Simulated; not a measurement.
**ZnS: a single-point run**

Wanted: a converged single-point run for ZnS, and a check of what comes out. The structure is shown as the input types it.

Program: an electronic-structure code. Level of theory: density functional or hybrid calculation with the settings of its input, plane waves (as first typed). These are calculated values, not measurements.

5 further runs of the same task are left out: 5 that didn't finish.

## 1. The system as given

The structure is cubic, space group F-43m (No. 216). Conventional cell: a = 5.388 Å, b = 5.388 Å, c = 5.388 Å, α = 90.00°, β = 90.00°, γ = 90.00°. Around Zn (site symmetry -43m) lie 4 S at 2.33 Å. S (site symmetry -43m) has 4 Zn at 2.33 Å as nearest neighbours.

Structure file:

```cif
data_structure
_symmetry_space_group_name_H-M 'P 1'
_symmetry_Int_Tables_number 1
_cell_length_a 3.8100
_cell_length_b 3.8100
_cell_length_c 3.8100
_cell_angle_alpha 60.000
_cell_angle_beta 60.000
_cell_angle_gamma 60.000
_cell_volume 39.11
loop_
_atom_site_label
_atom_site_type_symbol
_atom_site_fract_x
_atom_site_fract_y
_atom_site_fract_z
_atom_site_occupancy
Zn1 Zn 0.00000 0.00000 0.00000 1
S1 S 0.25000 0.25000 0.25000 1
```

## 2. Running it

The input, input.yaml:

```yaml
crystal:
  lattice:
    - [0.0, 2.6940858343, 2.6940858343]
    - [2.6940858343, 0.0, 2.6940858343]
    - [2.6940858343, 2.6940858343, 0.0]
  atoms:
    - { symbol: Zn, position: [0.0, 0.0, 0.0] }
    - { symbol: S, position: [0.25, 0.25, 0.25] }
kpoints:
  mp_grid: { grid: [2, 4, 6] }
hamiltonian:
  xc: r2scan
scf:
  occupations: { method: fixed }
  n_extra_bands: 4
output:
  forces: true
  stress: true
  eigenvalues: true
```

Run with:

```sh
$ dft run input.yaml --threads 4 --pin off --max-ram 3686MiB --backend cpu --events-out ev --progress --plain --runs-dir out
```

**Question.** How will this run end, and is anything wrong with its input?

The run converged and reported no error, with warnings (symmetry narrowed by mesh). Its log warns: «crystal.symmetry: narrowed to the stabiliser of the k-point mesh — unitary ops 24 → 2; excluded 22 operations that carry a point of the 2×4×6 mesh (shift [0, 0 ...»

Look at the input: kpoints.mp_grid.grid is [2, 4, 6]. The mesh has lower symmetry than the crystal, so equivalent directions are sampled differently.

The test: set kpoints.mp_grid.grid to [6, 6, 6].

Of two timed runs behind this (inputs of 2 atoms), the shorter took 0.77 s of wall time and the longer 1.1 s, on 4 threads (processor not recorded). Among them: r2SCAN single point, 0.77 s. The program was a development build.
